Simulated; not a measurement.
Input

```yaml
crystal:
  lattice:
    - [0.0, 1.8057591226, 1.8057591226]
    - [1.8057591226, 0.0, 1.8057591226]
    - [1.8057591226, 1.8057591226, 0.0]
  atoms:
    - { symbol: Co, position: [0.0, 0.0, 0.0] }
hamiltonian:
  xc: revpbe
  pseudopotentials:
    kind: paw
    paw:
      Co: "pseudopotentials/Co.paw"
basis:
  ecutwfc: 420
  fft_grid_basis: typed
kpoints:
  mp_grid: { grid: [17, 17, 17], shift: [0, 0, 0] }
magnetization:
  spin_polarized: false
scf:
  occupations: { method: fermi_dirac, width: 0.1 }
  lower_state_search: "off"
output:
  stress: true
```

and its output:

```
Engine: dft, x86_64-unknown-linux-gnu
Pseudopotentials: kind: paw
Pseudopotential: Co, paw, valence charge 17, recommended cutoff 420 eV (normal) 
Functional definition: revPBE
  parameter kappa = 1.245
  parameter beta = 0.06672455060314922
  exchange = pbe_x(kappa = kappa, mu = beta*pi^2/3)
  correlation = pbe_c(beta = beta)
Crystal: 1 atoms, lattice volume = 11.776 Å³
Basis set: ecut = 420 eV, 259 PW (Γ)
Bands: 13, of which v1, the nominal top of the filled ones, is band 9 counted from 1 (8 counted from 0)
Symmetry: 48 space group operations
Space group: Fm-3m (ITA 225), of the structure as read, at distance tolerance 2.3e-5 Å
k-points: 165 of 4913
Non-local potential: Co, projectors of the file, l = 0: 3, l = 1: 2, l = 2: 3, l = 3: 1
PAW form: soft (Blöchl's): semilocal exchange-correlation on the pseudo side does not see the compensation charge
PAW frozen core: Co, regenerated for the run's functional, and the local potential with it (the file was generated under x = pbe(κ = 0.804, μ = 0.2195149727645171), c = pbe(β = 0.06672455060314922))
PAW one-centre angular grid: Co, 590 points (default); XC on 64 Gauss nodes
Initial density: superposition of atomic densities (neutral atoms: chi_scale 0, normalization atom), corrected by the library's trained network
Initial wavefunctions: pseudopotential atomic-orbital guess
Functional: x = revpbe(κ = 1.245, μ = 0.2195149727645171), c = pbe(β = 0.06672455060314922)
SCF iter   1: F=—  HF=-5129.356519 eV  |F-HF|=—  |Δ(HF+E_count)|=         —  Δρ=5.29e-3  dr2=1.42e-3  ethr=1.77e-3  ⟨swp⟩=5.1  Hψ=10659  notcnv=0
SCF iter   2: F=—  HF=-5129.356575 eV  |F-HF|=—  |Δ(HF+E_count)|=   5.62e-5  Δρ=1.14e-3  dr2=3.11e-5  ethr=8.36e-6  ⟨swp⟩=2.3  Hψ=4837  notcnv=0
SCF iter   3: F=—  HF=-5129.356622 eV  |F-HF|=—  |Δ(HF+E_count)|=   4.70e-5  Δρ=3.96e-4  dr2=3.33e-6  ethr=1.83e-7  ⟨swp⟩=2.4  Hψ=3573  notcnv=0
iter 4 did not close the SCF: its close was put off for the readings that it lacked (scf_convergence_deferred on its scf_iter line)
SCF iter   4: F=-5129.356631 eV  HF=-5129.356631 eV  |F-HF|=1.19e-9  |Δ(HF+E_count)|=   8.60e-6  Δρ=1.74e-5  dr2=1.10e-8  ethr=1.96e-8  ⟨swp⟩=2.0  Hψ=3080  notcnv=0
iter 5 did not close the SCF: its close was put off for the readings that it lacked (scf_convergence_deferred on its scf_iter line)
SCF iter   5: F=-5129.356631 eV  HF=-5129.356631 eV  |F-HF|=1.64e-11  |Δ(HF+E_count)|=   5.57e-9  Δρ=1.68e-6  dr2=5.51e-11  ethr=6.46e-11  ⟨swp⟩=2.2  Hψ=3107  notcnv=0
SCF iter   6: F=-5129.356631 eV  HF=-5129.356631 eV  |F-HF|=9.09e-13  |Δ(HF+E_count)|=  2.46e-11  Δρ=1.39e-7  dr2=3.80e-13  ethr=1.00e-12  ⟨swp⟩=1.1  Hψ=5194  notcnv=0
SCF 1 converged in 6 iterations: F = -5129.356631 eV  dr2 = 3.80e-13
SCF converged after 6 iterations
Free energy (F): -5129.356631 eV
Harris-Foulkes:  -5129.356631 eV  (|F-HF|=9.09e-13)
Internal energy: -5129.264688 eV  (E = F + TS)
E sigma→0 (E₀):  -5129.310659 eV
Entropy (-TS):   -0.091943 eV (-91.943 meV/atom)
Fermi energy:    16.817710 eV
--- Per-component energies (eV) ---
  E_band       = -271.359510
  E_kinetic    = 451.491313
  E_local      = -2947.503552  (includes V_loc(G=0)·N_el)
  E_nonlocal   = 453.026502
  E_hartree    = 1231.221381
  E_xc         = -158.264262
  E_vxc        = -203.932904  (∫ρ·V_xc dr)
  E_paw        = -1517.669799  (= ΣΔE_a)
  E_vpaw       = -486.883729  (= ΣTr[D̂ρ^β])
  E_aug_tail   = 0.000099  (compensation charges beyond the density's cutoff)
  E_ewald      = -2641.533416
  E_core_change = -0.032954  (= ΣΔE_core)
  E_smearing   = -0.091943  (= −TS)
  E_closure    = 0.000000  (closes the sum)
  Σ components = -5129.356631   (vs F -5129.356631, Δ=0.00e0)
--- Stress (GPa, compression-positive) ---
      -20.444826       0.000000       0.000000
        0.000000     -20.444826      -0.000000
       -0.000000       0.000000     -20.444826
  P = ⅓ Tr σ = -20.4448 GPa (-204.448 kbar)
```

Cost: the revPBE equation of state behind this needed 1.1 s of wall time on 2 threads of Intel Xeon Platinum 8488C (Sapphire Rapids). The host was shared, so the time is rough. The program was a development build.
